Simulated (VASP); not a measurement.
# Ni, density of states: which settings are enough?

Ni, Fm-3m (no. 225), 1 atom in the cell. MS2; PAW potentials Ni (PBE set). VASP 6.6.1.

Wanted: density of states by 0.5 eV bins within 8 %; centre of the states within 12 eV below the valence top within 0.03 eV; states at the Fermi level within 8 %.

What the run is for: density of states.

Caution: the series after EDIFF ran at its loose choice, so their scatter is partly unfinished convergence.

Centre of the states within 12 eV below the valence top: counted from the Fermi level.

POSCAR:
```
Ni
1.0
    0.0000000000      1.7375729330      1.7375729330
    1.7375729330      0.0000000000      1.7375729330
    1.7375729330      1.7375729330      0.0000000000
Ni
1
Direct
    0.0000000000      0.0000000000      0.0000000000
```

The series start from Plane-wave cutoff (eV): 310; k-point mesh: 18 × 18 × 18; Energy points (NEDOS): 2001; Occupations for the DOS: ISMEAR=-5; Electronic threshold (eV): 1e-6; Precision mode (PREC): Accurate. Each series keeps the choices made before it, and each single choice may use up half of a tolerance.

## Plane-wave cutoff (eV)

| Plane-wave cutoff (eV) | Density of states by 0.5 eV bins, largest deviation against the largest value | Centre of the states within 12 eV below the valence top (eV) | States at the Fermi level (states/eV/atom) | SCF iterations | Time (s) |
|---|---|---|---|---|---|
| 220 | 11 % | -2.683 | 1.215 | 18 | 20 |
| 270 | 0.99 % | -2.780 | 1.162 | 16 | 27 |
| 310 | 1.1 % | -2.781 | 1.184 | 17 | 30 |
| 350 | 1.1 % | -2.782 | 1.13 | 17 | 38 |
| 430 | 1.2 % | -2.770 | 1.165 | 18 | 99 |
| 540 (reference) | 0 % | -2.768 | 1.194 | 18 | 148 |

Chosen: 430, the loosest value from which every tighter one stays within half of the tolerance.

## k-point mesh

| k-point mesh | Density of states by 0.5 eV bins, largest deviation against the largest value | Centre of the states within 12 eV below the valence top (eV) | States at the Fermi level (states/eV/atom) | SCF iterations |
|---|---|---|---|---|
| 7 × 7 × 7 | 7.9 % | -2.765 | 1.624 | 19 |
| 9 × 9 × 9 | 7.3 % | -2.765 | 1.112 | 18 |
| 12 × 12 × 12 | 5 % | -2.773 | 1.191 | 18 |
| 15 × 15 × 15 | 4.2 % | -2.769 | 1.217 | 18 |
| 18 × 18 × 18 | 4.1 % | -2.770 | 1.165 | 18 |
| 21 × 21 × 21 | 8.9 % | -2.721 | 1.137 | 17 |
| 27 × 27 × 27 | 1.4 % | -2.765 | 1.155 | 17 |
| 32 × 32 × 32 (reference) | 0 % | -2.761 | 1.149 | 17 |

Chosen: 27 × 27 × 27.

## Energy points (NEDOS)

| Energy points (NEDOS) | Density of states by 0.5 eV bins, largest deviation against the largest value | Centre of the states within 12 eV below the valence top (eV) | States at the Fermi level (states/eV/atom) | SCF iterations |
|---|---|---|---|---|
| 301 | 46 % | -2.710 | 1.85 | 17 |
| 501 | 32 % | -2.704 | 1.44 | 17 |
| 1001 | 9.1 % | -2.755 | 1.156 | 17 |
| 2001 | 1.7 % | -2.765 | 1.155 | 17 |
| 4001 (reference) | 0 % | -2.771 | 1.126 | 17 |

Chosen: 2001.

## Occupations for the DOS

| Occupations for the DOS | Density of states by 0.5 eV bins, largest deviation against the largest value | Centre of the states within 12 eV below the valence top (eV) | States at the Fermi level (states/eV/atom) | SCF iterations |
|---|---|---|---|---|
| ISMEAR=-5 | 0 % | -2.765 | 1.155 | 17 |
| ISMEAR=-4 | 2 % | -2.754 | 1.161 | 17 |
| ISMEAR=0 SIGMA=0.05 | 2.5 % | -2.760 | 1.056 | 16 |
| ISMEAR=0 SIGMA=0.1 | 4.8 % | -2.751 | 1.1 | 17 |
| ISMEAR=-15 SIGMA=0.025 | 0.29 % | -2.762 | 1.156 | 17 |
| ISMEAR=1 SIGMA=0.1 | 2.3 % | -2.763 | 1.043 | 16 |

Chosen: ISMEAR=-5.

## Electronic threshold (eV)

| Electronic threshold (eV) | Density of states by 0.5 eV bins, largest deviation against the largest value | Centre of the states within 12 eV below the valence top (eV) | States at the Fermi level (states/eV/atom) | SCF iterations | Time (s) |
|---|---|---|---|---|---|
| 0.001 | 0.81 % | -2.760 | 1.16 | 12 | 238 |
| 0.0001 | 0.81 % | -2.760 | 1.16 | 12 | 214 |
| 1e-5 | 0.013 % | -2.765 | 1.154 | 16 | 263 |
| 1e-6 (reference) | 0 % | -2.765 | 1.155 | 17 | 272 |

Chosen: 0.001.

## Precision mode (PREC)

| Precision mode (PREC) | Density of states by 0.5 eV bins, largest deviation against the largest value | Centre of the states within 12 eV below the valence top (eV) | States at the Fermi level (states/eV/atom) | SCF iterations | Time (s) |
|---|---|---|---|---|---|
| Normal | 2 % | -2.742 | 1.193 | 12 | 43 |
| Accurate (reference) | 0 % | -2.760 | 1.16 | 12 | 238 |

Chosen: Accurate; the one before it in the list is off by more than half of the tolerance.

## All choices together

| Input | Density of states by 0.5 eV bins, largest deviation against the largest value | Centre of the states within 12 eV below the valence top (eV) | States at the Fermi level (states/eV/atom) |
|---|---|---|---|
| the program's defaults in the DOS step but for cutoff and precision (naive) | 45 % | -2.631 | 1.451 |
| chosen settings | 2.7 % | -2.760 | 1.16 |
| reference settings throughout | 0 % | -2.769 | 1.158 |

The tolerance is met.

## The input

INCAR:
```
SYSTEM = Ni
  METAGGA = MS2
  ISPIN = 2
  MAGMOM = 1
  LORBIT = 11
  ISMEAR = -5
  LWAVE = .FALSE.
  LCHARG = .FALSE.
  NBANDS = 25
  PREC = Accurate
  LASPH = .TRUE.
  LREAL = .FALSE.
  ALGO = Normal
  EDIFF = 0.001
  NELM = 200
  GGA_COMPAT = .FALSE.
  ENCUT = 430
  LMAXMIX = 4
  LMIXTAU = .TRUE.
  NEDOS = 2001
  KPAR = 2
```

KPOINTS:
```
Automatic mesh
0
Gamma
  27 27 27
  0 0 0
```

Commands:
```
cat potpaw_PBE.64/Ni/POTCAR > POTCAR
mpirun -np 2 vasp_std > vasp.out
```

The chosen input took VASP 6.6.1 238 s on 2 cores (Intel Xeon 6975P-C (Granite Rapids)), a shared host.

## An input that fails: broadening that wipes out the structure

It runs to its end, but against the unchanged starting input it is off by 27 % in the density of states by 0.5 eV bins, 0.097 eV in the centre of the states within 12 eV below the valence top, 11 % in the states at the Fermi level.

Changes against the starting input:
```
- ISMEAR = -5
- NELM = 200
+ ISMEAR = 0
+ NELM = 85
+ SIGMA = 0.5
```
